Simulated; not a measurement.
**Calculated 17O NMR of the central transition for SnO2**

Cell: a measured structure from the Crystallography Open Database (COD) whose atoms were relaxed with PBE, the cell held.

```xyz
6
Lattice="4.7380 0.0000 0.0000 0.0000 4.7380 0.0000 0.0000 0.0000 3.1865" Properties=species:S:1:pos:R:3 pbc="T T T"
Sn    0.0000    0.0000    0.0000
Sn    2.3690    2.3690    1.5933
O     1.4470    1.4470    0.0000
O     0.9220    3.8160    1.5933
O     3.2910    3.2910    0.0000
O     3.8160    0.9220    1.5933
```

Atoms are numbered from 1 in the order listed; like atoms form one site, named after its first atom.

Level of theory: DFT, LDA, plane waves and PAW, scalar-relativistic, 420 eV cutoff, Γ-centred 7×7×9 k-points, Fermi–Dirac smearing 0.02 eV.

17O has I = 5/2 and Q = -25.58 mb (Pyykkö 2018); at 18.8 T its Larmor frequency is ν₀ = 108.6 MHz. Only the quadrupole interaction is simulated: positions count from each site's isotropic chemical shift, and J coupling is left out, as are shift anisotropy and dipolar coupling, which fast spinning averages.

Task: Give C_Q, η, the quadrupolar product P_Q = |C_Q|(1 + η²/3)^½, the second-order isotropic shift and the breadth of the pattern (fast magic-angle spinning) for each O site.

Result: 

```json
{"site": "O", "first shell": "3 Sn at 2.05–2.06 Å", "C_Q (MHz)": "6.54", "η": "0.13", "P_Q (MHz)": "6.56", "δ_QIS (ppm)": "-21.9", "breadth (kHz)": "5.29"}
```

δ_QIS = −(ν_Q²/30ν₀²)[I(I+1) − 3/4](1 + η²/3) × 10⁶ ppm with ν_Q = 3|C_Q|/[2I(2I−1)]; it falls as 1/B₀² in ppm, and the breadth as 1/B₀ in kHz.

At O V_zz stands upright on the plane through its three neighbours (within 1°).

Without spin–orbit coupling (the program notes it for Sn) the gradients can shift by some per cent, and by up to a factor of two, as the program warns.

Cost: the run behind this (6 atoms in its input) took 5.8 s of wall time on one thread of Intel Xeon 6975P-C (Granite Rapids), with a peak memory of 0.45 GiB. Command: `dft run input.yaml --threads 1 --pin off --max-ram 3072MiB --backend cpu --events-out ev --progress --plain --runs-dir out`. The host was shared with other jobs. The program was a development build.
